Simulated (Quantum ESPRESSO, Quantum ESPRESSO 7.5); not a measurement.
**2H-WS2, 2 layers, AA' stacking, stepped through the field along the normal**

Wanted: a table for 2H-WS2, 2 layers, AA' stacking against the field along the normal, and what can be fitted to it.

Program: Quantum ESPRESSO 7.5. Level of theory: plane-wave DFT, PBE, PseudoDojo fully relativistic norm-conserving pseudopotentials (geometry by pw.x at PBE-D3(BJ), GBRV ultrasoft). Results are calculated unless marked as measured.

**1. Set-up**

The cell holds 6 atoms: 4 S and 2 W. Cell: a = 3.180 Å, b = 3.180 Å, c = 27.151 Å, α = 90.0°, β = 90.0°, γ = 120.0°. It derives from WS2. Vacuum lies along c.

Set-up: Cell and atoms are relaxed without a field with a D3(BJ) correction and then held. Sawtooth field with dipole correction, 17 Å of vacuum in the starting cell, Fermi-Dirac smearing of 0.002 Ry; bands along a path at each field. Spin-orbit coupling with fully relativistic files.

Members -0.1, 0.2 and -0.2 took the same steps and show in the table alone.

**2. Relaxing cell and ions of the reference**

What the set-up leaves free in this member is relaxed.

The input, ref.relax.in:

```
&control
  prefix = 'ref.relax'
  outdir = './out'
  pseudo_dir = './pseudo'
  nstep = 80
  forc_conv_thr = 0.0004
  calculation = 'vc-relax'
  etot_conv_thr = 1e-06
/
&system
  ibrav = 0
  nat = 6
  ntyp = 2
  ecutwfc = 50
  ecutrho = 250
  vdw_corr = 'grimme-d3'
  dftd3_version = 4
  occupations = 'smearing'
  smearing = 'fd'
  degauss = 0.004
/
&electrons
  conv_thr = 1e-09
  mixing_beta = 0.4
  electron_maxstep = 120
  mixing_mode = 'plain'
/
&ions
/
&cell
  cell_dofree = '2Dxy'
  press_conv_thr = 0.3
/
ATOMIC_SPECIES
  S   32.0600  s_pbe_v1.4.uspp.F.UPF
  W   183.8400  w_pbe_v1.2.uspp.F.UPF
CELL_PARAMETERS angstrom
  3.18000000000000 0.00000000000000 0.00000000000000
  -1.59000000000000 2.75396078403451 0.00000000000000
  0.00000000000000 0.00000000000000 27.15124046483792
ATOMIC_POSITIONS crystal
  S   0.333333333300 0.666666666700 0.313061202895
  W   0.000000000000 0.000000000000 0.377066017645
  S   0.333333333300 0.666666666700 0.441070832396
  S   0.000000000000 0.000000000000 0.558929167604
  W   0.333333333300 0.666666666700 0.622933982355
  S   0.000000000000 0.000000000000 0.686938797105
K_POINTS automatic
  12 12 1 0 0 0
```

On the command line:

```sh
$ OMP_NUM_THREADS=1 mpirun -n 4 pw.x -nk 4 -in ref.relax.in > ref.relax.out
```

What it wrote:

```text
Program PWSCF v.7.5 starts
[citation notice left out]

     Parallel version (MPI & OpenMP), running on       4 processor cores
     Number of MPI processes:                 4
     Threads/MPI process:                     1

     MPI processes distributed on     1 nodes
[...]
Current dimensions of program PWSCF are:
     Max number of different atomic species (ntypx) = 10
     Max number of k-points (npk) =  40000
     Max angular momentum in pseudopotentials (lmaxx) =  4
     Message from routine setup:
     using ibrav=0 with symmetry is DISCOURAGED, use correct ibrav instead

     K-points division:     npool     =       4
     Subspace diagonalization in iterative solution of the eigenvalue problem:
     a serial algorithm will be used

     G-vector sticks info
     --------------------
     sticks:   dense  smooth     PW     G-vecs:    dense   smooth      PW
     Sum         625     499    151               106843    76905   12769

     Using Slab Decomposition

     bravais-lattice index     =            0
     lattice parameter (alat)  =       6.0093  a.u.
     unit-cell volume          =    1604.6161 (a.u.)^3
     number of atoms/cell      =            6
     number of atomic types    =            2
     number of electrons       =        52.00
     number of Kohn-Sham states=           31
     kinetic-energy cutoff     =      50.0000  Ry
     charge density cutoff     =     250.0000  Ry
     scf convergence threshold =      1.0E-09
     mixing beta               =       0.4000
     number of iterations used =            8  plain     mixing
     energy convergence thresh.=      1.0E-06
     force convergence thresh. =      4.0E-04
     press convergence thresh. =      3.0E-01
     Exchange-correlation= SLA  PW   PBE  PBE
                           (   1   4   3   4   0   0   0)
     nstep                     =           80

     celldm(1)=   6.009329  celldm(2)=   0.000000  celldm(3)=   0.000000
     celldm(4)=   0.000000  celldm(5)=   0.000000  celldm(6)=   0.000000

     crystal axes: (cart. coord. in units of alat)
               a(1) = (   1.000000   0.000000   0.000000 )
               a(2) = (  -0.500000   0.866025   0.000000 )
               a(3) = (   0.000000   0.000000   8.538126 )

     reciprocal axes: (cart. coord. in units 2 pi/alat)
               b(1) = (  1.000000  0.577350 -0.000000 )
               b(2) = (  0.000000  1.154701  0.000000 )
               b(3) = (  0.000000 -0.000000  0.117122 )

     PseudoPot. # 1 for S  read from file:
     ./pseudo/s_pbe_v1.4.uspp.F.UPF
     Pseudo is Ultrasoft + core correction, Zval =  6.0
     Generated by new atomic code, or converted to UPF format
     Using radial grid of  907 points,  6 beta functions with:
                l(1) =   0
                l(2) =   0
                l(3) =   1
                l(4) =   1
                l(5) =   2
                l(6) =   2
     Q(r) pseudized with  8 coefficients,  rinner =    1.300   1.300   1.300
                                                       1.300   1.300

     PseudoPot. # 2 for W  read from file:
     ./pseudo/w_pbe_v1.2.uspp.F.UPF
     Pseudo is Ultrasoft + core correction, Zval = 14.0
     Generated by new atomic code, or converted to UPF format
     Using radial grid of  923 points,  8 beta functions with:
                l(1) =   0
                l(2) =   0
                l(3) =   0
                l(4) =   1
                l(5) =   1
                l(6) =   2
                l(7) =   2
                l(8) =   3
     Q(r) pseudized with  6 coefficients,  rinner =    1.350   1.350   1.350
                                                       1.350   1.350   1.350
                                                       1.350

     atomic species   valence    mass     pseudopotential
     S                 6.00    32.06000     S ( 1.00)
     W                14.00   183.84000     W ( 1.00)

     12 Sym. Ops., with inversion, found ( 6 have fractional translation)

   Cartesian axes

     site n.     atom                  positions (alat units)
         1        S      tau(   1) = (  -0.0000000   0.5773503   2.6729560  )
         2        W      tau(   2) = (   0.0000000   0.0000000   3.2194371  )
         3        S      tau(   3) = (  -0.0000000   0.5773503   3.7659183  )
         4        S      tau(   4) = (   0.0000000   0.0000000   4.7722076  )
         5        W      tau(   5) = (  -0.0000000   0.5773503   5.3186888  )
         6        S      tau(   6) = (   0.0000000   0.0000000   5.8651700  )

     --------------------------------------------
     DFT-D3 Dispersion Correction (3-body terms):
     --------------------------------------------
       Reference C6 values for interpolation:

         atom   Coordination number   C6
         S          0.000           268.01
         S          0.995           261.99
         S          1.990           251.62
         W          0.000          1628.72
         W          1.929          1086.81
         W         10.915           796.19

       Values used:

         atom   Coordination number  R0_AB[au]  C6      C8
         S          3.493            3.128    251.62  12327.25
         W          9.581            3.766    796.19 128250.55
         S          3.546            3.128    251.62  12327.25
         S          3.546            3.128    251.62  12327.25
         W          9.581            3.766    796.19 128250.55
         S          3.493            3.128    251.62  12327.25

         Molecular C6 ( Ry / a.u.^6 ) =     14354.95

     number of k points=    19  Fermi-Dirac smearing, width (Ry)=  0.0040
                       cart. coord. in units 2pi/alat
        k(    1) = (   0.0000000   0.0000000   0.0000000), wk =   0.0138889
        k(    2) = (   0.0000000   0.0962250   0.0000000), wk =   0.0833333
        k(    3) = (   0.0000000   0.1924501   0.0000000), wk =   0.0833333
        k(    4) = (   0.0000000   0.2886751   0.0000000), wk =   0.0833333
        k(    5) = (   0.0000000   0.3849002   0.0000000), wk =   0.0833333
        k(    6) = (   0.0000000   0.4811252   0.0000000), wk =   0.0833333
        k(    7) = (   0.0000000  -0.5773503   0.0000000), wk =   0.0416667
        k(    8) = (   0.0833333   0.1443376   0.0000000), wk =   0.0833333
        k(    9) = (   0.0833333   0.2405626   0.0000000), wk =   0.1666667
        k(   10) = (   0.0833333   0.3367877   0.0000000), wk =   0.1666667
[...]
k(   19) = (   0.3333333   0.5773503   0.0000000), wk =   0.0277778

     Dense  grid:   106843 G-vectors     FFT dimensions: (  36,  36, 270)

[...]
ewald contribution        =    1221.44410465 Ry
     DFT-D3 Dispersion         =      -0.15029891 Ry

     convergence has been achieved in  15 iterations

     negative rho (up, down):  1.380E-01 0.000E+00

     Forces acting on atoms (cartesian axes, Ry/au):

     atom    1 type  1   force =     0.00000000   -0.00000000    0.02765045
     atom    2 type  2   force =     0.00000000    0.00000000    0.00142814
     atom    3 type  1   force =     0.00000000    0.00000000   -0.02499759
     atom    4 type  1   force =     0.00000000    0.00000000    0.02499759
     atom    5 type  2   force =     0.00000000    0.00000000   -0.00142814
     atom    6 type  1   force =    -0.00000000   -0.00000000   -0.02765045

     Total force =     0.052754     Total SCF correction =     0.000046

     Computing stress (Cartesian axis) and pressure

     negative rho (up, down):  1.380E-01 0.000E+00
          total   stress  (Ry/bohr**3)                   (kbar)     P=      -11.81
   0.00000265  -0.00000000   0.00000000            0.39       -0.00        0.00
  -0.00000000   0.00000265   0.00000000           -0.00        0.39        0.00
   0.00000000   0.00000000  -0.00024607            0.00        0.00      -36.20

     Energy error            =      2.4E-02 Ry
     Gradient error          =      2.8E-02 Ry/Bohr
     Cell gradient error     =      3.9E-01 kbar

     number of scf cycles    =   3
     number of bfgs steps    =   2

     enthalpy           old  =    -415.1591487552 Ry
     enthalpy           new  =    -415.1829489878 Ry

     CASE: enthalpy          _new < enthalpy          _old

     new trust radius        =       0.0658513260 bohr
     new conv_thr            =       0.0000000007 Ry

     new unit-cell volume =   1552.30597 a.u.^3 (   230.02801 Ang^3 )
     density =      3.57997 g/cm^3

CELL_PARAMETERS (angstrom)
   3.127736871   0.000000000   0.000000000
  -1.563868436   2.708699587   0.000000000
   0.000000000   0.000000000  27.151240465

ATOMIC_POSITIONS (crystal)
S                0.3333333333        0.6666666667        0.3185848456
W                0.0000000000        0.0000000000        0.3771744166
S                0.3333333333        0.6666666667        0.4357597260
S                0.0000000000        0.0000000000        0.5642402740
W                0.3333333333        0.6666666667        0.6228255834
S               -0.0000000000       -0.0000000000        0.6814151544

[...]
NEW-OLD atomic charge density approx. for the potential
     New effective cutoffs (rho, wfc):  258.39   51.68

     Check: negative core charge=   -0.000001

     negative rho (up, down):  1.375E-01 0.000E+00

     total cpu time spent up to now is      193.5 secs

     per-process dynamical memory:   138.9 Mb

[...]
!    total energy              =    -415.18618055 Ry
[...]
Total force =     0.003457     Total SCF correction =     0.000050
[...]
number of bfgs steps    =   3
[...]
new trust radius        =       0.0162577456 bohr
[...]
!    total energy              =    -415.18669412 Ry
[...]
Total force =     0.004157     Total SCF correction =     0.000002
[...]
number of bfgs steps    =   4
[...]
new trust radius        =       0.0178835201 bohr
[...]
!    total energy              =    -415.18712655 Ry
[...]
Total force =     0.003837     Total SCF correction =     0.000023
[...]
number of bfgs steps    =   5
[...]
new trust radius        =       0.0268252802 bohr
[...]
!    total energy              =    -415.19012519 Ry
[...]
Total force =     0.000499     Total SCF correction =     0.000007
[...]
number of bfgs steps    =  19
[...]
new trust radius        =       0.0063170554 bohr
[...]
iteration # 11     ecut=    50.00 Ry     beta= 0.40
[...]
negative rho (up, down):  1.412E-01 0.000E+00

[...]
End of self-consistent calculation

          k = 0.0000 0.0000 0.0000 (  9571 PWs)   bands (ev):

   -72.1490 -72.1490 -36.3971 -36.3970 -36.2329 -36.2329 -36.2328 -36.2328
   -13.0056 -12.8800 -11.4167 -11.1908  -4.8263  -4.2737  -0.9708  -0.9708
    -0.9627  -0.9627  -0.8162   0.2582   0.2582   0.2787   0.2873   0.2873
     1.6059   2.2949   4.7647   4.7647   4.7778   4.7778   4.8770

          k =-0.0000 0.0965 0.0000 (  9589 PWs)   bands (ev):

   -72.1479 -72.1479 -36.3928 -36.3928 -36.2565 -36.2565 -36.2384 -36.2383
   -12.8899 -12.7643 -11.3699 -11.1509  -4.6891  -4.1366  -1.2751  -1.2616
    -1.0561  -0.8593  -0.8477  -0.3604   0.0747   0.1064   0.3446   0.6655
     1.5817   2.1317   4.6464   4.6729   4.6756   4.7461   4.7526

          k =-0.0000 0.1930 0.0000 (  9578 PWs)   bands (ev):

   -72.1447 -72.1447 -36.3812 -36.3812 -36.3205 -36.3205 -36.2533 -36.2533
   -12.5600 -12.4352 -11.2365 -11.0379  -4.3173  -3.7719  -1.9848  -1.9503
    -1.5650  -1.0903  -0.5547  -0.5311  -0.3499  -0.3155   0.2813   0.6791
     1.4095   1.6295   4.1471   4.4343   4.5286   4.6546   4.6635

          k =-0.0000 0.2895 0.0000 (  9548 PWs)   bands (ev):

   -72.1403 -72.1403 -36.4067 -36.4067 -36.3652 -36.3652 -36.2735 -36.2735
   -12.0676 -11.9474 -11.0389 -10.8733  -3.9035  -3.4578  -2.7178  -2.5670
    -2.1503  -1.8425  -0.8263  -0.7840  -0.1369  -0.0985   0.0220   0.3939
     0.9583   1.0328   4.0162   4.3694   4.4435   4.4881   4.9707

          k =-0.0000 0.3860 0.0000 (  9592 PWs)   bands (ev):

   -72.1359 -72.1359 -36.4919 -36.4918 -36.3493 -36.3492 -36.2938 -36.2938
   -11.5054 -11.3984 -10.8178 -10.6959  -4.0407  -3.8515  -3.0011  -2.6875
    -2.6191  -2.3600  -1.2200  -1.1754  -0.2360   0.0605   0.2463   0.3135
     0.5876   0.7355   4.3063   4.4138   4.5008   4.6687   5.3926

          k =-0.0000 0.4825 0.0000 (  9602 PWs)   bands (ev):

   -72.1327 -72.1327 -36.5534 -36.5534 -36.3375 -36.3375 -36.3085 -36.3085
   -11.0227 -10.9405 -10.6334 -10.5605  -4.5228  -4.3705  -3.2844  -3.1095
    -2.7036  -2.3603  -1.4745  -1.4284  -0.3590  -0.1648   0.4861   0.5815
     0.6871   0.8427   4.6287   4.6735   4.8019   5.0128   5.6668

[...]
the Fermi energy is     2.9366 ev

!    total energy              =    -415.19020200 Ry
     estimated scf accuracy    <          7.7E-12 Ry
     smearing contrib. (-TS)   =      -0.00000002 Ry
     internal energy E=F+TS    =    -415.19020198 Ry

     The total energy is F=E-TS. E is the sum of the following terms:
     one-electron contribution =   -3295.99537255 Ry
     hartree contribution      =    1652.07454872 Ry
     xc contribution           =    -116.42155830 Ry
     ewald contribution        =    1345.30628847 Ry
     DFT-D3 Dispersion         =      -0.15410833 Ry

     convergence has been achieved in  11 iterations

     negative rho (up, down):  1.412E-01 0.000E+00

     Forces acting on atoms (cartesian axes, Ry/au):

     atom    1 type  1   force =     0.00000000   -0.00000000   -0.00028825
     atom    2 type  2   force =     0.00000000    0.00000000    0.00019424
     atom    3 type  1   force =     0.00000000    0.00000000    0.00039211
     atom    4 type  1   force =     0.00000000    0.00000000   -0.00039211
     atom    5 type  2   force =     0.00000000    0.00000000   -0.00019424
     atom    6 type  1   force =    -0.00000000    0.00000000    0.00028825

     Total force =     0.000741     Total SCF correction =     0.000021

     Computing stress (Cartesian axis) and pressure

     negative rho (up, down):  1.412E-01 0.000E+00
          total   stress  (Ry/bohr**3)                   (kbar)     P=       -3.79
  -0.00003584   0.00000000  -0.00000000           -5.27        0.00       -0.00
   0.00000000  -0.00003584  -0.00000000            0.00       -5.27
```

Run time: 24 min. Hardware: 4 MPI ranks of Arm Neoverse V1, shared host; peak memory 1.4 GiB.

The steps of the relaxation (22 of 26):

```csv
step,energy less that of the first step (eV),largest force (eV/Å),volume (Å³)
1,0.0000,2.6636,237.78
2,-0.5694,1.8164,233.99
3,-0.8933,0.7109,230.70
5,-0.9442,0.0660,230.98
6,-0.9501,0.0579,232.03
7,-0.9551,0.0417,233.60
8,-0.9561,0.0392,234.50
9,-0.9563,0.0398,234.62
11,-0.9569,0.0405,234.77
12,-0.9576,0.0408,234.86
13,-0.9586,0.0411,234.96
14,-0.9600,0.0415,235.09
15,-0.9623,0.0417,235.25
16,-0.9655,0.0417,235.45
18,-0.9770,0.0377,236.03
19,-0.9851,0.0269,236.42
20,-0.9909,0.0084,236.77
21,-0.9919,0.0101,236.47
22,-0.9932,0.0125,236.06
24,-0.9952,0.0007,234.60
25,-0.9952,0.0001,234.61
26,-0.9936,0.0001,234.61
```

```csv
cell as run,before,after,change
a (Å),3.180,3.159,-0.7 %
b (Å),3.180,3.159,-0.7 %
```

The atoms that moved most (Å, along periodic axes as changes of fractional coordinates times the final cell, across vacuum about the mean position):

```csv
atom,dx,dy,dz,length
S1,0.000,0.000,0.434,0.434
S6,0.000,0.000,-0.434,0.434
W2,0.000,0.000,0.274,0.274
W5,0.000,0.000,-0.274,0.274
S4,0.000,0.000,-0.112,0.112
S3,0.000,0.000,0.112,0.112
```

 The last row is no step: it is a fresh SCF in the final cell with a new plane-wave basis, +2 meV from the row before.

Numbers from this step:

```
free energy  : -5648.9522 eV
Fermi energy : 2.981 eV
```

(Continued in part 2 of 4.)

[Logs are printed without paths, hosts, clocks, repeated set-up lines and the standing remarks that a program may print on its own settings, such as how far it seeks lower states.]

[Hosts, paths, dates, database ids (printed as entryN), source tags and the programs' standing remarks are cut or masked in the printed files.]

[Maps of the electrostatic potential energy from the unnamed code leave out the sawtooth potential of an applied field or a dipole correction, so their vacuum need not be flat; planar profiles and work functions include it.]
